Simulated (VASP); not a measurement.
# GaP in VASP: relaxation of the atoms with LDA

Aim: the relaxation of the atoms of GaP with LDA.

All numbers are computed with VASP 6.6.1; they aren't measurements. Logs are shortened: lines on timing, memory, paths and dates and some standing lists are left out, and cuts for length are marked.

### 1 Starting point

The cell holds a slab with vacuum, 12 atoms: a = 3.814 Å, b = 5.393 Å, c = 30.208 Å, α = 90.00°, β = 90.00°, γ = 90.00°.

The cell was built by a generator and needn't be a form met in nature.

### 2 Relaxation of the atoms, LDA

The input, INCAR:

```
SYSTEM = GaP
ALGO = Normal
DIPOL = 0.5 0.5 0.500
EDIFF = 1E-7
EDIFFG = -0.02
ENCUT = 520
IBRION = 2
IDIPOL = 3
ISIF = 2
ISMEAR = 0
KPAR = 4
LASPH = .True.
LCHARG = .False.
LDIPOL = .True.
LREAL = .False.
LWAVE = .False.
NELM = 120
NSW = 90
PREC = Accurate
SIGMA = 0.05
```

The input, KPOINTS:

```
k-points
0
Gamma
  9 6 1
  0 0 0
```

The input, POSCAR:

```
GaP
1.0
    3.8135683000      0.0000000000      0.0000000000
    0.0000000000      5.3932000000      0.0000000000
    0.0000000000      0.0000000000     30.2084777900
Ga P
6 6
Direct
    0.0000000000      0.0000000000      0.3421971400
    0.5000000000      0.5000000000      0.4053169700
    0.0000000000      0.0000000000      0.4684400900
    0.5000000000      0.5000000000      0.5315599100
    0.0000000000      0.0000000000      0.5946797400
    0.5000000000      0.5000000000      0.6578028600
    0.5000000000      0.2500000000      0.3421971400
    0.0000000000      0.7500000000      0.4053169700
    0.5000000000      0.2500000000      0.4684400900
    0.0000000000      0.7500000000      0.5315599100
    0.5000000000      0.2500000000      0.5946797400
    0.0000000000      0.7500000000      0.6578028600
```

Potentials or basis: VASP PAW LDA potentials, release 64 (Ga_d, P).

Run with:

```console
> cat potpaw_LDA.64/Ga_d/POTCAR potpaw_LDA.64/P/POTCAR > POTCAR
> mpirun -np 4 vasp_std > vasp.out
```

OUTCAR:

```text
SYSTEM = GaP
   EDIFF = 1E-7
   EDIFFG = -0.02
   ENCUT = 520
   IBRION = 2
   ISIF = 2
   ISMEAR = 0
   LASPH = .True.
   LREAL = .False.
   NELM = 120
   NSW = 90
   PREC = Accurate

 ion  position               nearest neighbor table
   1  0.000  0.000  0.342-   8 2.34   7 2.34   7 2.34
   2  0.500  0.500  0.405-   7 2.34   8 2.34   8 2.34   9 2.34
   3  0.000  0.000  0.468-  10 2.34   9 2.34   9 2.34   8 2.34
   4  0.500  0.500  0.532-   9 2.34  11 2.34  10 2.34  10 2.34
   5  0.000  0.000  0.595-  10 2.34  11 2.34  11 2.34  12 2.34
   6  0.500  0.500  0.658-  12 2.34  12 2.34  11 2.34
   7  0.500  0.250  0.342-   2 2.34   1 2.34   1 2.34
   8  0.000  0.750  0.405-   1 2.34   2 2.34   2 2.34   3 2.34
   9  0.500  0.250  0.468-   4 2.34   3 2.34   3 2.34   2 2.34
  10  0.000  0.750  0.532-   3 2.34   5 2.34   4 2.34   4 2.34
  11  0.500  0.250  0.595-   4 2.34   5 2.34   5 2.34   6 2.34
  12  0.000  0.750  0.658-   6 2.34   6 2.34   5 2.34

  LATTYP: Found a simple orthorhombic cell.
 ALAT       =     3.8135683000
 B/A-ratio  =     1.4142135595
 C/A-ratio  =     7.9213155275

  Lattice vectors:

 A1 = (   3.8135683000,   0.0000000000,   0.0000000000)
 A2 = (   0.0000000000,   5.3932000000,   0.0000000000)
 A3 = (   0.0000000000,   0.0000000000,  30.2084777900)

Analysis of symmetry for initial positions (statically):
=====================================================================
 Subroutine PRICEL returns:
 Original cell was already a primitive cell.

 Routine SETGRP: Setting up the symmetry group for a
 simple orthorhombic supercell.

 Subroutine GETGRP returns: Found  4 space group operations
 (whereof  2 operations were pure point group operations)
 out of a pool of  8 trial point group operations.

The static configuration has the point symmetry C_1h.
 The point group associated with its full space group is C_2v.

Analysis of symmetry for dynamics (positions and initial velocities):
=====================================================================
 Subroutine PRICEL returns:
 Original cell was already a primitive cell.

 Routine SETGRP: Setting up the symmetry group for a
 simple orthorhombic supercell.

 Subroutine GETGRP returns: Found  4 space group operations
 (whereof  2 operations were pure point group operations)
 out of a pool of  8 trial point group operations.

The dynamic configuration has the point symmetry C_1h.
 The point group associated with its full space group is C_2v.

 Subroutine INISYM returns: Found  4 space group operations
 (whereof  2 operations are pure point group operations),
 and found     1 'primitive' translations

----------------------------------------------------------------------------------------

                                     Primitive cell

  volume of cell :     621.3079

  direct lattice vectors                    reciprocal lattice vectors
     3.813568300  0.000000000  0.000000000     0.262221605  0.000000000  0.000000000
     0.000000000  5.393200000  0.000000000     0.000000000  0.185418675  0.000000000
     0.000000000  0.000000000 30.208477790     0.000000000  0.000000000  0.033103290

  length of vectors
     3.813568300  5.393200000 30.208477790     0.262221605  0.185418675  0.033103290

  position of ions in fractional coordinates (direct lattice)
     0.000000000  0.000000000  0.342197140
     0.500000000  0.500000000  0.405316970
     0.000000000  0.000000000  0.468440090
     0.500000000  0.500000000  0.531559910
     0.000000000  0.000000000  0.594679740
     0.500000000  0.500000000  0.657802860
     0.500000000  0.250000000  0.342197140
     0.000000000  0.750000000  0.405316970
     0.500000000  0.250000000  0.468440090
     0.000000000  0.750000000  0.531559910
     0.500000000  0.250000000  0.594679740
     0.000000000  0.750000000  0.657802860

  ion indices of the primitive-cell ions
   primitive index   ion index
                 1           1
                 2           2
                 3           3
[... 30 lines left out ...]

 Subroutine IBZKPT returns following result:
 ===========================================

 Found     20 irreducible k-points:

 Following reciprocal coordinates:
            Coordinates               Weight
  0.000000  0.000000  0.000000      1.000000
  0.111111  0.000000  0.000000      2.000000
  0.222222  0.000000  0.000000      2.000000
  0.333333  0.000000  0.000000      2.000000
  0.444444  0.000000  0.000000      2.000000
  0.000000  0.166667  0.000000      2.000000
[... 12 lines left out ...]
  0.333333  0.500000  0.000000      2.000000
  0.444444  0.500000  0.000000      2.000000
   k-points           NKPTS =     20   k-points in BZ     NKDIM =     20   number of bands    NBANDS=     64
   number of dos      NEDOS =    301   number of ions     NIONS =     12
   total plane-waves  NPLWV = 268800
   dimension x,y,z NGX =    28 NGY =   40 NGZ =  240
   dimension x,y,z NGXF=    56 NGYF=   80 NGZF=  480
   ions per type =               6   6
   NGX,Y,Z   is equivalent  to a cutoff of  12.21, 12.33, 13.21 a.u.
   NGXF,Y,Z  is equivalent  to a cutoff of  24.41, 24.66, 26.42 a.u.
 SYSTEM =  GaP
   PREC   = accura    normal or accurate (medium, high low for compatibility)
   ISTART =      0    job   : 0-new  1-cont  2-samecut
   ICHARG =      2    charge: 1-file 2-atom 10-const
   ISPIN  =      1    spin polarized calculation?
   LNONCOLLINEAR =      F non collinear calculations
   LSORBIT =      F    spin-orbit coupling
   LASPH  =      T    aspherical Exc in radial PAW
   ENCUT  =  520.0 eV  38.22 Ry    6.18 a.u.   7.09 10.03 56.17*2*pi/ulx,y,z
   NELM   =    120;   NELMIN=  2; NELMDL= -5     # of ELM steps
   EDIFF  = 0.1E-06   stopping-criterion for ELM
   LREAL  =      F    real-space projection
   EDIFFG = -.2E-01   stopping-criterion for IOM
   NSW    =     90    number of steps for IOM
   IBRION =      2    ionic relax: 0-MD 1-quasi-New 2-CG
   NFREE  =      1    steps in history (QN), initial steepest desc. (CG)
   ISIF   =      2    stress and relaxation
   ISYM   =      2    0-nonsym 1-usesym 2-fastsym
   POTIM  = 0.5000    time-step for ionic-motion
   TEBEG  =    0.0;   TEEND  =   0.0 temperature during run
   PSTRESS=    0.0 pullay stress
   NELECT =     108.0000    total number of electrons
   NUPDOWN=      -1.0000    fix difference up-down
   EMIN   =  10.00;   EMAX   =-10.00  energy-range for DOS
   EFERMI =   0.00;   METHOD = LEGACY
   ISMEAR =     0;   SIGMA  =   0.05  broadening in eV -4-tet -1-fermi 0-gaus
   EFERMI_NEDOS =   21; number of points for ismear=-14 and -15
   IALGO  =     38    algorithm
   IMIX   =      4    mixing-type and parameters
     AMIX     =   0.40;   BMIX     =  1.00
     AMIX_MAG =   1.60;   BMIX_MAG =  1.00
  volume/ion in A,a.u.               =      51.78       349.40
  Fermi-wavevector in a.u.,A,eV,Ry     =   0.913651  1.726551 11.357580  0.834759
  Thomas-Fermi vector in A             =   2.038187
   LORBIT       =      0    0 simple, 1 ext, 2 COOP (PROOUT), +10 PAW based schemes
   GGA     = CA    functional components
   LHFCALC =     F    Hartree Fock is set to
   AEXX    =    0.0000 exact exchange contribution
   IVDW    =     0    specifies the selected vdW correction
   LEPSILON=     F    determine dielectric tensor
   LRPA    =     F    only Hartree local field effects (RPA)
 conjugate gradient relaxation of ions
 non-spin polarized calculation
 Gauss-broadening in eV      SIGMA  =   0.05
  energy-cutoff  :      520.00
  volume of cell :      621.31
 maximum number of plane-waves:     16799
   NGX = 15   NGY = 21   NGZ =113

--------------------------------------- Ionic step        1  -------------------------------------------

 number of electron     108.0000075 magnetization

 Free energy of the ion-electron system (eV)
  ---------------------------------------------------
  ext. energy  EPLUGINS =         0.00000000
  ---------------------------------------------------
  free energy    TOTEN  =       -58.77858022 eV

  energy without entropy =      -58.77858022  energy(sigma->0) =      -58.77858022

------------------------ aborting loop because EDIFF is reached ----------------------------------------

  FORCE on cell =-STRESS in cart. coord.  units (eV):
  Direction    XX          YY          ZZ          XY          YZ          ZX
  --------------------------------------------------------------------------------------
  -------------------------------------------------------------------------------------
  Total       -2.7420508     -2.9674119      0.0221495      0.0000000      0.0000000      0.0000000
  in kB       -7.0709730     -7.6521156      0.0571174      0.0000000      0.0000000      0.0000000
  external PRESSURE =      -4.8886571 kB  Pullay stress =       0.0000000 kB
[... 119 lines left out ...]
  FREE ENERGIE OF THE ION-ELECTRON SYSTEM (eV)
  ---------------------------------------------------
  free  energy   TOTEN  =       -59.6182549865 eV

  energy  without entropy=      -59.6182549865  energy(sigma->0) =      -59.61825499

[... ionic steps 4 to 15 ...]

--------------------------------------- Ionic step       16  -------------------------------------------

 number of electron     108.0000017 magnetization

------------------------ aborting loop because EDIFF is reached ----------------------------------------
[... 87 lines left out ...]
--------------------------------------- Ionic step       18  -------------------------------------------

 number of electron     108.0000018 magnetization

 dipolmoment           0.000000      0.000000      0.001006 electrons x Angstroem

 Free energy of the ion-electron system (eV)
  ---------------------------------------------------
  ext. energy  EPLUGINS =         0.00000000
  ---------------------------------------------------
  free energy    TOTEN  =       -60.14809981 eV

  energy without entropy =      -60.14809981  energy(sigma->0) =      -60.14809981

 E-fermi :  -1.3625     XC(G=0):  -4.4055

 val. band max:       -1.5745716531   @ k =   0.0000   0.0000   0.0000
 cond. band min:      -0.6386755668   @ k =   0.4444   0.0000   0.0000
 fundamental gap:      0.9358960863
 Fermi energy:        -1.3624556673

 k-point     1 :       0.0000    0.0000    0.0000
  band No.  band energies     occupation
      1     -16.5052      2.00000
      2     -16.4975      2.00000
      3     -16.4292      2.00000
      4     -16.4188      2.00000
      5     -16.3849      2.00000
      6     -16.3736      2.00000
[... 1329 lines left out ...]
     63       2.9753      0.00000
     64       2.9764      0.00000

------------------------ aborting loop because EDIFF is reached ----------------------------------------

 vacuum level on the upper side and lower side of the slab       (xc-potential included)        -0.052        -0.061

  FORCE on cell =-STRESS in cart. coord.  units (eV):
  Direction    XX          YY          ZZ          XY          YZ          ZX
  --------------------------------------------------------------------------------------
  -------------------------------------------------------------------------------------
  Total       -2.4917770     -1.0405726     -0.1834690      0.0000000      0.0000000      0.0000000
  in kB       -6.4255878     -2.6833424     -0.4731146      0.0000000      0.0000000      0.0000000
  external PRESSURE =      -3.1940149 kB  Pullay stress =       0.0000000 kB
[... 27 lines left out ...]
  FREE ENERGIE OF THE ION-ELECTRON SYSTEM (eV)
  ---------------------------------------------------
  free  energy   TOTEN  =       -60.1480998123 eV

  energy  without entropy=      -60.1480998123  energy(sigma->0) =      -60.14809981

 reached required accuracy - stopping structural energy minimisation

 vacuum level on the upper side and lower side of the slab         3.822         3.813
```

It took 57 min on 4 MPI ranks of Intel Xeon Platinum 8488C (Sapphire Rapids), shared host; peak memory 0.9 GiB.

Results:

- Free energy: -60.1481 eV
- Energy gained by relaxing: 114.1 meV/atom
- Ionic steps: 18
- Largest force after relaxing: 0.015 eV/Å
- Band gap on the k mesh: 0.94 eV, indirect (least direct gap 1.59 eV)

Forces in eV/Å, atoms in the order of the input:
```
Ga   0.000 -0.001  0.003
Ga   0.000  0.012  0.002
Ga   0.000  0.003  0.007
Ga   0.000  0.003 -0.007
Ga   0.000  0.012 -0.002
Ga   0.000 -0.001 -0.003
P    0.000 -0.011  0.011
P    0.000 -0.004 -0.009
P    0.000  0.000  0.015
P    0.000  0.000 -0.015
P    0.000 -0.004  0.009
P    0.000 -0.011 -0.011
```

The path:
```csv
step,energy change (eV),largest force (eV/Å),pressure (GPa)
1,0.0000,1.8998,-0.49
2,-0.4958,1.4155,-0.38
3,-0.8397,0.9881,-0.20
4,-1.1702,0.6054,-0.39
5,-1.2724,0.4330,-0.54
6,-1.3191,0.3220,-0.48
7,-1.3211,0.2777,-0.50
8,-1.3428,0.2445,-0.46
9,-1.3514,0.2265,-0.43
10,-1.3649,0.1169,-0.39
11,-1.3650,0.1328,-0.38
12,-1.3681,0.0337,-0.37
13,-1.3681,0.0341,-0.37
14,-1.3687,0.0235,-0.37
15,-1.3689,0.0368,-0.36
16,-1.3692,0.0273,-0.34
17,-1.3692,0.0280,-0.34
18,-1.3695,0.0151,-0.32
```

Final structure:
```
Ga P
1.0
     3.81357    0.00000    0.00000
     0.00000    5.39320    0.00000
     0.00000    0.00000   30.20848
Ga P
6 6
Direct
  0.00000 0.05464 0.35609
  0.50000 0.48107 0.40245
  0.00000 0.98433 0.46956
  0.50000 0.48433 0.53044
  0.00000 0.98107 0.59755
  0.50000 0.55464 0.64391
  0.50000 0.26238 0.33515
  0.00000 0.73140 0.40592
  0.50000 0.23618 0.46725
  0.00000 0.73618 0.53275
  0.50000 0.23140 0.59407
  0.00000 0.76238 0.66485
```

LDA gaps usually lie below the measured ones, often by a third to a half.
